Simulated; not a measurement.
Computed with DFT PBE, scalar-relativistic, plane waves, PAW. All cells share a 420 eV cutoff and Γ-centred k meshes spaced at most about 0.3 Å⁻¹ (about 0.25 or finer for metals, 2π included). Spin is collinear in cells that carry moments; the others ran without spin or lost their moments.

These are static total energies at zero pressure.

Two forms of LaSc₃F₂ were relaxed alike.

1. (no moments)

```yaml
crystal:
  lattice:
    - [3.55978, 2.05524, 3.02155]
    - [-3.55978, 2.05524, 3.02155]
    - [0.00000, -4.11048, 3.02155]
  atoms:
    - { symbol: La, position: [0.50000, 0.50000, 0.50000] }
    - { symbol: Sc, position: [0.00000, 0.00000, 0.50000] }
    - { symbol: Sc, position: [0.50000, 0.00000, 0.00000] }
    - { symbol: Sc, position: [0.00000, 0.50000, 0.00000] }
    - { symbol: F, position: [0.22695, 0.22695, 0.22695] }
    - { symbol: F, position: [0.77305, 0.77305, 0.77305] }
```

2. (parallel moments up to 0.3 μB, small opposite ones on other atoms)

```yaml
crystal:
  lattice:
    - [3.42550, 0.00000, 0.00000]
    - [-1.71275, 2.96657, 0.00000]
    - [0.00000, 0.00000, 13.67924]
  atoms:
    - { symbol: La, position: [0.33333, 0.66667, 0.13131] }
    - { symbol: Sc, position: [0.66667, 0.33333, 0.35226] }
    - { symbol: Sc, position: [0.33333, 0.66667, 0.73625] }
    - { symbol: Sc, position: [0.00000, 0.00000, 0.54458] }
    - { symbol: F, position: [0.66667, 0.33333, 0.81089] }
    - { symbol: F, position: [0.00000, 0.00000, 0.02071] }
```

Question: Which is lower in energy, and by how much?

Answer: Cell 1 is lower, by 75 meV/atom. Cell 1 has space group R-3m (No. 166), 22.1 Å³/atom and no gap on its mesh; cell 2 has space group P3m1 (No. 156), 23.2 Å³/atom and no gap. Counting F atoms around La and Sc (those within 1.25 times the shortest such distance or 1.15 times the sum of covalent radii; the shortest distance is added where it is long for a bond; a slash parts the counts of unlike sites), cell 1 has La 2, Sc 2 and cell 2 has La 3, Sc 3/3 from 4.1 Å/3+3 from 4.9 Å. Their magnetic states differ too. In cell 1, La has 2 F at 2.48 Å and 12 Sc at 3.56–3.65 Å; Sc is surrounded by 2 F at 2.13 Å, 8 Sc at 3.56–3.65 Å and 4 La at 3.56–3.65 Å; around F lie 3 Sc at 2.13 Å and 1 La at 2.48 Å. In cell 2, around La lie 3 F at 2.49 Å, 6 La at 3.43 Å and 3 Sc at 3.61 Å; Sc on its first site is surrounded by 9 Sc at 3.29–3.43 Å and 3 La at 3.61 Å; around F on its first site lie 3 Sc at 2.23 Å; 3 more sites not described. Both come from invented guesses. The lowest form computed isn't among them: it has space group P4mm (No. 99), 21.5 Å³/atom and lies 11 meV/atom below the best shown.

Weakly bound directions are ill-defined at this level, which has no dispersion term (P3m1), and this can change margins and order among such cells. The magnetic state reached may not be the lowest. Cells relaxed within their symmetry can be saddle points. Some candidate types were left out of the draw beforehand, so a known form may be missing.
